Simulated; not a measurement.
All numbers below come from DFT PBE, scalar-relativistic, plane waves, PAW. Settings: cutoff 420 eV, Γ-centred meshes spaced at most about 0.3 Å⁻¹, and about 0.25 Å⁻¹ or finer for metals (2π included), Gaussian smearing. Spin is collinear.

All energies are static (0 K, no zero-point motion).

Compare these two cells of CaAlO4, each relaxed at this level.

A. (no moments) Space group P4/mmm (No. 123), tetragonal, a = 3.326 Å, c = 5.816 Å. Ca has 8 O at 2.36 Å; around Al lie 8 O at 2.07 Å; O is surrounded by 2 Al at 2.07 Å, 5 O at 2.35–2.46 Å and 2 Ca at 2.36 Å.

B. (parallel moments up to 0.7 μB) Space group P4/mmm (No. 123), tetragonal, a = 3.632 Å, c = 5.075 Å. Ca is surrounded by 8 O at 2.36 Å; Al has 8 O at 2.08 Å; O has 1 O at 2.05 Å, 2 Al at 2.08 Å, 2 Ca at 2.36 Å and 4 O at 2.57 Å.

Problem. Which form is favoured at zero pressure, and by what margin per atom?

Solution. A is lower, by 26 meV/atom. A has space group P4/mmm (No. 123), 10.7 Å³/atom and no gap on its mesh; B has Ca and Al ordered on fluorite sites, space group P4/mmm (No. 123), 11.2 Å³/atom and no gap. Their magnetic states differ too. The denser one is the lower, and pressure would at first widen the difference. Both come from invented guesses.

For metals, differences of a few meV/atom aren't resolved. The magnetic state reached may not be the lowest. Cells relaxed within their symmetry can be saddle points. Some types were kept out of the candidates beforehand, so the set may lack a known form.
